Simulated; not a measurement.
Theory: DFT PBE, scalar-relativistic, plane waves, PAW, and for the lanthanide a 4f-in-core norm-conserving potential. Settings: cutoff 690 eV, Γ-centred meshes spaced at most about 0.3 Å⁻¹, and about 0.25 Å⁻¹ or finer for metals (2π included), Gaussian smearing. No spin polarisation.

Each guess is relaxed in cell and atoms at zero pressure, on a coarse mesh first where it starts far from rest and then on a converged one. The steps can't lower the symmetry of the start, but it can rise. Energies are static (0 K, no zero-point motion).

Two unrelaxed guesses for TbBe2H2:

Guess 1.

```cif
data_structure
_symmetry_space_group_name_H-M 'I4/mmm'
_symmetry_Int_Tables_number 139
_cell_length_a 3.6293
_cell_length_b 3.6293
_cell_length_c 8.2977
_cell_angle_alpha 90.000
_cell_angle_beta 90.000
_cell_angle_gamma 90.000
_cell_volume 109.30
loop_
_atom_site_label
_atom_site_type_symbol
_atom_site_symmetry_multiplicity
_atom_site_Wyckoff_symbol
_atom_site_fract_x
_atom_site_fract_y
_atom_site_fract_z
_atom_site_occupancy
Tb1 Tb 2 a 0.00000 0.00000 0.00000 1
Be1 Be 4 e 0.50000 0.50000 0.12882 1
H1 H 4 d 0.00000 0.50000 0.25000 1
```

Guess 2.

```cif
data_structure
_symmetry_space_group_name_H-M 'I4/mmm'
_symmetry_Int_Tables_number 139
_cell_length_a 3.4599
_cell_length_b 3.4599
_cell_length_c 8.4280
_cell_angle_alpha 90.000
_cell_angle_beta 90.000
_cell_angle_gamma 90.000
_cell_volume 100.89
loop_
_atom_site_label
_atom_site_type_symbol
_atom_site_symmetry_multiplicity
_atom_site_Wyckoff_symbol
_atom_site_fract_x
_atom_site_fract_y
_atom_site_fract_z
_atom_site_occupancy
Tb1 Tb 2 a 0.00000 0.00000 0.00000 1
Be1 Be 4 d 0.50000 0.00000 0.25000 1
H1 H 4 e 0.00000 0.00000 0.38016 1
```

Problem. Which guess leads to the lower structure, and by how much?

Solution. Guess 2 ends lower, by 80 meV/atom. Guess 1: I4/mmm at 10.9 Å³/atom → I4/mmm at 10.4 Å³/atom; Guess 2: I4/mmm at 10.1 Å³/atom → I4/mmm at 10.4 Å³/atom. Counting H atoms around Be and Tb (those within 1.25 times the shortest such distance or 1.15 times the sum of covalent radii, 1.27 where that leaves under three; the shortest distance is added where it exceeds 1.18 times the sum of covalent radii), the end of guess 1 has Tb 8, Be 4 from 2.1 Å and the end of guess 2 has Tb 8, Be 4 from 2.3 Å. End of guess 1. Conventional cell: a = 3.772 Å, c = 7.337 Å. Around Tb lie 8 H at 2.63 Å, 2 Be at 2.66 Å and 8 Be at 2.85 Å; Be is surrounded by 1 Be at 2.03 Å, 4 H at 2.06 Å, 1 Tb at 2.66 Å and 4 Tb at 2.85 Å; H has 4 Be at 2.06 Å, 4 Tb at 2.63 Å and 4 H at 2.67 Å. End of guess 2. Conventional cell: a = 3.067 Å, c = 11.012 Å. Around Tb lie 8 H at 2.39 Å, 4 Tb at 3.07 Å and 8 Be at 3.15 Å; Be is surrounded by 4 Be at 2.17 Å, 4 H at 2.33 Å, 4 Be at 3.07 Å and 4 Tb at 3.15 Å; H is surrounded by 1 H at 1.99 Å, 4 Be at 2.33 Å and 4 Tb at 2.39 Å.

Ends held by symmetry can be saddle points. Neither end is the lowest form computed: that has space group P-3m1 (No. 164) and lies 0.52 eV/atom below the better end. Even the lowest of the cells shown lies +0.29 eV/atom against the elements. With hydrogen, zero-point motion can shift such differences by 10 meV/atom or more. Some types were kept out of the candidates beforehand, so the set may lack a known form.

The lanthanide is trivalent by construction, without f bands, f moments or other valences. The reference runs of the other elements, and any phases without the lanthanide, used 420 eV, which shifts energies against them by under 10 meV/atom. The lanthanide's reference is the lowest of its hcp, dhcp and fcc cells.
